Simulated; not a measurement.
input.yaml

```yaml
crystal:
  lattice:
    - [3.3706500663, 0.0, 0.0]
    - [0.0, 3.3706500663, 0.0]
    - [0.0, 0.0, 3.3706500663]
  atoms:
    - { symbol: La, position: [0.0, 0.0, 0.0] }
hamiltonian:
  xc: pbe
  pseudopotentials:
    kind: paw
    paw:
      La: "pseudopotentials/La.paw"
basis:
  ecutwfc: 420
  fft_grid_basis: typed
kpoints:
  mp_grid: { grid: [16, 16, 16], shift: [0, 0, 0] }
magnetization:
  spin_polarized: false
scf:
  occupations: { method: fermi_dirac, width: 0.1 }
output:
  stress: true
```

Terminal output

```
Engine: dft, x86_64-unknown-linux-gnu
Pseudopotentials: kind: paw
Pseudopotential: La, paw, valence charge 11, recommended cutoff 420 eV (normal) 
Functional definition: PBE
  parameter kappa = 0.804
  parameter beta = 0.06672455060314922
  exchange = pbe_x(kappa = kappa, mu = beta*pi^2/3)
  correlation = pbe_c(beta = beta)
Crystal: 1 atoms, lattice volume = 38.295 Å³
Basis set: ecut = 420 eV, 739 PW (Γ)
Bands: 10, of which v1, the nominal top of the filled ones, is band 6 counted from 1 (5 counted from 0)
Symmetry: 48 space group operations
Space group: Pm-3m (ITA 221), of the structure as read, at distance tolerance 3.4e-5 Å
k-points: 165 of 4096
Non-local potential: La, projectors of the file, l = 0: 3, l = 1: 2, l = 2: 2, l = 3: 3
PAW form: soft (Blöchl's): semilocal exchange-correlation on the pseudo side does not see the compensation charge
PAW one-centre angular grid: La, 590 points (default); XC on 64 Gauss nodes
Initial density: superposition of atomic densities (neutral atoms: chi_scale 0, normalization atom), corrected by the library's trained network
Initial wavefunctions: pseudopotential atomic-orbital guess
Functional: x = pbe(κ = 0.804, μ = 0.2195149727645171), c = pbe(β = 0.06672455060314922)
SCF iter   1: F=—  HF=-6249.621613 eV  |F-HF|=—  |Δ(HF+E_count)|=         —  Δρ=1.52e-3  dr2=6.91e-4  ethr=1.77e-3  ⟨swp⟩=3.9  Hψ=7775  notcnv=0
SCF iter   2: F=—  HF=-6249.621785 eV  |F-HF|=—  |Δ(HF+E_count)|=   1.72e-4  Δρ=1.00e-3  dr2=3.25e-4  ethr=6.28e-6  ⟨swp⟩=2.1  Hψ=3825  notcnv=0
SCF iter   3: F=—  HF=-6249.622052 eV  |F-HF|=—  |Δ(HF+E_count)|=   2.67e-4  Δρ=2.20e-4  dr2=1.40e-5  ethr=2.95e-6  ⟨swp⟩=2.1  Hψ=1905  notcnv=0
SCF iter   4: F=—  HF=-6249.622050 eV  |F-HF|=—  |Δ(HF+E_count)|=   1.51e-6  Δρ=1.04e-4  dr2=1.78e-6  ethr=1.28e-7  ⟨swp⟩=2.1  Hψ=2577  notcnv=0
SCF iter   5: F=—  HF=-6249.622051 eV  |F-HF|=—  |Δ(HF+E_count)|=   4.45e-7  Δρ=4.35e-5  dr2=2.92e-7  ethr=1.62e-8  ⟨swp⟩=2.4  Hψ=2678  notcnv=0
SCF iter   6: F=-6249.622051 eV  HF=-6249.622051 eV  |F-HF|=5.31e-9  |Δ(HF+E_count)|=   2.08e-7  Δρ=4.21e-6  dr2=2.13e-9  ethr=9.09e-10  ⟨swp⟩=4.8  Hψ=5405  notcnv=0
SCF 1 converged in 6 iterations: F = -6249.622051 eV  dr2 = 2.13e-9
SCF converged after 6 iterations
Free energy (F): -6249.622051 eV
Harris-Foulkes:  -6249.622051 eV  (|F-HF|=5.31e-9)
Internal energy: -6249.550857 eV  (E = F + TS)
E sigma→0 (E₀):  -6249.586454 eV
Entropy (-TS):   -0.071194 eV (-71.194 meV/atom)
Fermi energy:    10.495786 eV
--- Per-component energies (eV) ---
  E_band       = -52.275935
  E_kinetic    = 193.819742
  E_local      = -368.685001  (includes V_loc(G=0)·N_el)
  E_nonlocal   = 94.917929
  E_hartree    = 119.043447
  E_xc         = -139.276307
  E_vxc        = -147.554084  (∫ρ·V_xc dr)
  E_paw        = -5416.042477  (= ΣΔE_a)
  E_vpaw       = -62.861291  (= ΣTr[D̂ρ^β])
  E_aug_tail   = -0.000000  (compensation charges beyond the density's cutoff)
  E_ewald      = -733.328189
  E_smearing   = -0.071194  (= −TS)
  E_closure    = 0.000000  (closes the sum)
  Σ components = -6249.622051   (vs F -6249.622051, Δ=0.00e0)
--- Stress (GPa, compression-positive) ---
       -0.848389      -0.000000       0.000000
       -0.000000      -0.848389       0.000000
        0.000000       0.000000      -0.848389
  P = ⅓ Tr σ = -0.8484 GPa (-8.484 kbar)
```

The PBE equation of state behind this needed 5.9 s on one thread (processor not recorded). The program was a development build.
